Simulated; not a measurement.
Level of theory: DFT PBE, scalar-relativistic, plane waves, PAW. All cells share a 420 eV cutoff and Γ-centred k meshes spaced at most about 0.3 Å⁻¹ (about 0.25 or finer for metals, 2π included). No spin polarisation.

All energies are static (0 K, no zero-point motion).

Two relaxed structures of In₃As:

A.

Space group P4/mmm (No. 123). a = 3.056 Å, b = 3.056 Å, c = 11.226 Å, α = 90.00°, β = 90.00°, γ = 90.00°
| atom | site | symmetry | x | y | z |
| --- | --- | --- | --- | --- | --- |
| In | 2h | 4mm | 0.5000 | 0.5000 | 0.2456 |
| In | 1a | 4/mmm | 0.0000 | 0.0000 | 0.0000 |
| As | 1d | 4/mmm | 0.5000 | 0.5000 | 0.5000 |

B.

Space group P4/mmm (No. 123). a = 4.840 Å, b = 4.840 Å, c = 4.371 Å, α = 90.00°, β = 90.00°, γ = 90.00°
```
atom  site  symmetry       x       y       z
  In    2e      mmm.  0.0000  0.5000  0.5000
  In    1c     4/mmm  0.5000  0.5000  0.0000
  As    1a     4/mmm  0.0000  0.0000  0.0000
```

Question: Which would you expect to be lower, and how large is the difference?

Answer: B is lower, by 48 meV/atom. A has space group P4/mmm (No. 123), 26.2 Å³/atom and no gap on its mesh; B has In and As ordered on fcc sites, space group P4/mmm (No. 123), 25.6 Å³/atom and no gap. Counting In atoms around As (those within 1.25 times the shortest such distance or 1.15 times the sum of covalent radii; the shortest distance is added where it is long for a bond), A has As 2 and B has As 12 from 3.3 Å. Even the lower one lies +0.08 eV/atom against the reference forms of the elements (uncorrected), so neither is stable at this level. In A, In on a site of symmetry 4mm is surrounded by 1 As at 2.86 Å, 4 In at 3.06 Å and 4 In at 3.50 Å; In on a site of symmetry 4/mmm is surrounded by 4 In at 3.06 Å and 8 In at 3.50 Å; As is surrounded by 2 In at 2.86 Å and 4 As at 3.06 Å. In B, In on a site of symmetry mmm has 4 As at 3.26 Å and 8 In at 3.26–3.42 Å; In on a site of symmetry 4/mmm has 8 In at 3.26 Å and 4 As at 3.42 Å; As has 12 In at 3.26–3.42 Å. Both come from invented guesses. The lowest form computed isn't among them: it has the Ni3Sn (D0_19) type, space group P6_3/mmc (No. 194), 25.9 Å³/atom and lies 18 meV/atom below the best shown.

Cells relaxed within their symmetry can be saddle points. Some structure types and database cells were kept out of the candidates from the start, so a known form may be missing.
